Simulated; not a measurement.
Computed with DFT PBE, scalar-relativistic, plane waves, PAW. Several structures of CsGa were relaxed, and the powder pattern of one of them was computed from 10° to 70° in 2θ (λ = 1.5406 Å; lines under 1 % are left out).

Cu Kα1 powder pattern (kinematic, no thermal factors).
| 2θ (°) | relative intensity |
| --- | --- |
| 18.27 | 9 |
| 30.06 | 100 |
| 35.40 | 5 |
| 43.03 | 19 |
| 47.11 | 2 |
| 53.38 | 39 |
| 56.90 | 2 |
| 62.48 | 12 |
| 65.69 | 2 |

Question: Which structure gives it?
A.

```
Cs Ga
1.0
     0.00000    4.20104    4.20104
     4.20104    0.00000    4.20104
     4.20104    4.20104    0.00000
Cs Ga
2 2
Cartesian
  0.0000 0.0000 0.0000
  2.1005 2.1005 2.1005
  4.2010 4.2010 4.2010
  6.3016 6.3016 6.3016
```

B.

```
Cs Ga
1.0
     3.92553    0.00000    0.00000
     0.00000    3.92553    0.00000
     0.00000    0.00000   11.53078
Cs Ga
2 2
Direct
  0.00000 0.50000 0.22117
  0.50000 0.00000 0.77883
  0.00000 0.50000 0.54227
  0.50000 0.00000 0.45773
```

C.

```
Cs Ga
1.0
     4.43646    0.00000    0.00000
     0.00000    4.43646    0.00000
     0.00000    0.00000    4.43646
Cs Ga
1 1
Direct
  0.00000 0.00000 0.00000
  0.50000 0.50000 0.50000
```

Answer: A. Its strongest line, at 2θ = 30.06°, has d = λ/(2 sin θ) = 2.971 Å and is the (2 2 0) reflection of the conventional Fd-3m cell with a = 8.402 Å. The others have their strongest lines at 32.6° (B); 28.4° (C).

The cells needn't be stable.
